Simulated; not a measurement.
Theory: DFT PBE, scalar-relativistic, plane waves, PAW. All cells share a 420 eV cutoff and Γ-centred k meshes spaced at most about 0.3 Å⁻¹ (about 0.25 or finer for metals, 2π included). No spin polarisation in the final relaxations.

These are static total energies at zero pressure. All come from trial cells, and lower structures may exist.

Task: Which of these relaxed structures of IrRu2 is the lowest in energy?
A.

Space group P-3m1 (No. 164). a = 2.706 Å, b = 2.706 Å, c = 6.642 Å, α = 90.00°, β = 90.00°, γ = 120.00°
| atom | site | symmetry | x | y | z |
| --- | --- | --- | --- | --- | --- |
| Ru | 2d | 3m. | 0.6667 | 0.3333 | 0.8383 |
| Ir | 1b | -3m. | 0.0000 | 0.0000 | 0.5000 |

B.

Space group P6_3/mmc (No. 194). a = 2.732 Å, b = 2.732 Å, c = 12.997 Å, α = 90.00°, β = 90.00°, γ = 120.00°
| atom | site | symmetry | x | y | z |
| --- | --- | --- | --- | --- | --- |
| Ru | 4f | 3m. | 0.3333 | 0.6667 | 0.0809 |
| Ir | 2d | -6m2 | 0.3333 | 0.6667 | 0.7500 |

Result: B. It has Ru and Ir ordered on hcp sites, space group P6_3/mmc (No. 194); the next, A, with Ru and Ir ordered on fcc sites, space group P-3m1 (No. 164), lies 59 meV/atom higher. Counting all near atoms (those within 1.25 times the shortest distance at each site), the lowest and the next both have Ru 12, Ir 12.

Spin–orbit coupling, which can matter for Ir, is left out. Cells relaxed within their symmetry can be saddle points. Some structure types and database cells were kept out of the candidates from the start, so a known form may be missing.

Run times: of two of the runs behind this (PBE cell relaxation; inputs of 3 to 6 atoms), the shorter took 80 s of wall time and the longer 2.5 min, on one thread of Arm Neoverse V2. Launch command: `dft run input.yaml --threads 1 --pin off --max-ram 2560MiB --backend cpu --events-out ev --progress --plain --runs-dir out`. The hosts were shared, so the times are rough. The program was a development build.
